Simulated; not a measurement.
# Structure relaxation of BRh

Theory: DFT PBE, scalar-relativistic, plane waves, PAW. Cutoff 420 eV, Γ-centred k mesh, Gaussian smearing, no spin polarisation in the final step.

This is the end of a relaxation of cell and atoms.

```
B Rh
1.0
     4.61588    0.00000    0.00000
    -2.30794    3.99747    0.00000
     0.00000    0.00000    3.44937
B Rh
3 3
Cartesian
  2.3079 0.0000 0.0000
  1.1540 1.9987 0.0000
  -1.1540 1.9987 0.0000
  0.0000 0.0000 0.0000
  0.0000 2.6650 1.7247
  2.3079 1.3325 1.7247
```

Energies over the elements count from the elements' standard structures at the same level, with no empirical corrections.

(1) What space group does it have?

(2) What is its formation energy per atom?

(3) Is it a metal?

Answers

(1) P6/mmm (No. 191). Conventional cell: a = 4.616 Å, c = 3.449 Å. B is coordinated by 6 Rh at 2.18–2.31 Å and 4 B at 2.31 Å; around Rh on Wyckoff site a (1 atom of the primitive cell) lie 6 B at 2.31 Å; around Rh on Wyckoff site d (2 atoms of the primitive cell) lie 6 B at 2.18 Å.

(2) -0.04 eV/atom.

(3) Yes, bands cross the Fermi level on the 12×12×12 mesh.

The final run used a 12×12×12 mesh on its 6-atom cell and 0.10 eV smearing. The k mesh leaves about 4 meV/atom of noise in metals. The cell came from a trial start, so BRh may not exist in this structure.

Cost: 3 runs of about 2.2 core-minutes in all, on Arm Neoverse V1 (shared hosts).